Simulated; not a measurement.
All numbers below come from an electronic-structure code, DFT PBE, scalar-relativistic, plane waves, PAW. All cells share a 420 eV cutoff and Γ-centred k meshes spaced at most about 0.3 Å⁻¹ (about 0.25 or finer for metals, 2π included). No spin polarisation in the final relaxations.

These are static total energies at zero pressure.

Compare these two cells of Te3Pb2, each relaxed at this level.

A.

```
Te Pb
1.0
     3.74202    2.16045    7.91235
    -3.74202    2.16045    7.91235
     0.00000   -4.32091    7.91235
Te Pb
3 2
Direct
  0.00000 0.00000 0.50000
  0.50000 0.00000 0.00000
  0.00000 0.50000 0.00000
  0.08106 0.08106 0.08106
  0.91894 0.91894 0.91894
```

B.

```
Te Pb
1.0
     5.85703    0.00000    0.00000
     0.00000    5.85703    0.00000
     0.00000    0.00000    5.85703
Te Pb
3 2
Cartesian
  0.0000 2.9285 2.9285
  2.9285 0.0000 2.9285
  2.9285 2.9285 0.0000
  0.0000 0.0000 0.0000
  2.9285 2.9285 2.9285
```

Question: Which form is favoured at zero pressure, and by what margin per atom?

Answer: A is lower, by 34 meV/atom. A has space group R-3m (No. 166), 76.8 Å³/atom and no gap on its mesh; B has space group Pm-3m (No. 221), 40.2 Å³/atom and no gap. Counting Te atoms around Pb (those within 1.25 times the shortest such distance or 1.15 times the sum of covalent radii, 1.27 where that leaves under three; the shortest distance is added where it exceeds 1.18 times the sum of covalent radii; a slash parts the counts of unlike sites), A has Pb 3 and B has Pb 6/12 from 4.1 Å. Even the lower one lies +0.32 eV/atom against the reference forms of the elements (uncorrected), so neither is stable at this level. In A, Te has 2 Pb at 2.97 Å and 4 Te at 3.74 Å; Pb is surrounded by 3 Te at 2.97 Å and 1 Pb at 3.85 Å. In B, around Te lie 2 Pb at 2.93 Å, 4 Pb at 4.14 Å and 8 Te at 4.14 Å; Pb on its first site is surrounded by 12 Te at 4.14 Å (long against covalent radii, as for large ions); Pb on its second site is surrounded by 6 Te at 2.93 Å. Both come from invented guesses. A third cell relaxed alike, in P-4m2, lies 0.43 eV/atom below the lower of the two.

No dispersion correction is applied, so the spacing and binding between layers, chains or molecules are poorly described (R-3m), and this can change margins and order among such cells. These runs have no spin–orbit coupling, which can matter for Pb and Te. Cells relaxed within their symmetry can be saddle points.

Time and hardware: 3 of the runs behind this (PBE cell relaxation; inputs of 5 atoms) took 18 s to 1.7 min of wall time each, on one thread of Intel Xeon 6975P-C (Granite Rapids). Launch command: `dft run input.yaml --threads 1 --pin off --max-ram 2560MiB --backend cpu --events-out ev --progress --plain --runs-dir out`. The hosts were shared with other jobs. The program was a development build.
